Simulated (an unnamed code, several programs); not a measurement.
CaZn2Sb2, CaAl2Si2 type, relaxed with r2SCAN in the unnamed code (plane waves, PAW): space group P-3m1 (No. 164), trigonal; conventional cell a = 4.441 Å, c = 7.460 Å, 25.48 Å³ an atom. Around Ca lie 6 Sb at 3.21 Å; around Zn lie 4 Sb at 2.69–2.79 Å; around Sb lie 4 Zn at 2.69–2.79 Å and 3 Ca at 3.21 Å. The cell was then scaled with its shape and fractional coordinates held, which makes it stiffer than a relaxed compression. The structure was generated, not taken from experiment, and needn't be the ground state; spin polarisation is off.

```tsv
V (Å³/atom)	E (meV/atom)
23.954	17.24
24.718	4.08
25.483	0.00
27.012	13.83
```

Question: Pass a cubic E = c₀ + c₁u + c₂u² + c₃u³, with u = V − 25.292 Å³, through these points.

Answer: c₀ = 0.24, c₁ = -2.553, c₂ = 6.928, c₃ = -0.4937 (meV and Å³).

Question: Where is the minimum, and what bulk modulus follows?

Answer: dE/du = 0 at u = +0.188, so V₀ = 25.48 Å³. B = V₀ d²E/dV² = 25.48 × (2c₂ + 6c₃u) = 25.48 × 13.299 = 339 meV/Å³, and 1 meV/Å³ is 0.16022 GPa: 54 GPa. A third-order Birch-Murnaghan fit to all five points gives 25.48 Å³ and 54 GPa.

Question: Predict the energy and the pressure at the withheld volume, 26.247 Å³.

Answer: With u = +0.955: E ≈ 3.69 meV and P = −dE/dV ≈ -1.49 GPa. The run gives 3.65 meV and, from its stress, -1.49 GPa.

Cost: 5 of the runs behind this (r2SCAN single point; inputs of 5 atoms) needed 4.6 to 6.7 s of wall time each (median 5.5 s), on 2 threads of Intel Xeon 6975P-C (Granite Rapids). Launch command: `dft run input.yaml --threads 2 --pin off --max-ram 3686MiB --backend cpu --events-out ev --progress --plain --runs-dir out`. The hosts were shared, so the times are rough. The unnamed code was a development build.
